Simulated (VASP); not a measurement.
# Nb: core levels, initial state, 5 variants

Nb, slab, 7 atoms in the cell. PBE, core levels, initial state; PAW potentials Nb_sv (PBE set).

| Cell | Core level of Nb (eV) | Time (s) |
|---|---|---|
| as given | 193.28 | 149 |
| last atom moved along z (Å) = 0.01 | 193.29 | 190 |
| last atom moved along z (Å) = 0.02 | 193.30 | 146 |
| last atom moved along z (Å) = 0.05 | 193.33 | 181 |
| last atom moved along z (Å) = 0.1 | 193.38 | 170 |

Limits: Levels are depths of Nb 3d below the Fermi level; the Nb sites differ; the column shows the moved one.

## Input of the first row

INCAR:
```
SYSTEM = Nb
GGA = PE ; PREC = Accurate
ENCUT = 450 ; EDIFF = 1E-7
LREAL = .False. ; LASPH = .True.
ALGO = Normal ; NELM = 120
LWAVE = .False. ; LCHARG = .False.
ISMEAR = 0 ; SIGMA = 0.02
KPAR = 4 ; ICORELEVEL = 1
```

KPOINTS:
```
k-points
0
Gamma
  7 7 1
```

POSCAR:
```
Nb
1.0
    3.3279000000      0.0000000000      0.0000000000
    0.0000000000      3.3279000000      0.0000000000
    0.0000000000      0.0000000000     24.9837000000
Nb
7
Direct
    0.5000000000      0.5000000000      0.3001957276
    0.0000000000      0.0000000000      0.3667971517
    0.5000000000      0.5000000000      0.4333985759
    0.0000000000      0.0000000000      0.5000000000
    0.5000000000      0.5000000000      0.5666014241
    0.0000000000      0.0000000000      0.6332028483
    0.5000000000      0.5000000000      0.6998042724
```

Commands:
```
cat potpaw_PBE.64/Nb_sv/POTCAR > POTCAR
mpirun -np 4 vasp_std > vasp.out
```

VASP 6.6.1 took 149 s on 4 cores (Intel Xeon Platinum 8259CL @ 2.50GHz (Skylake/Cascade Lake)), a shared host.
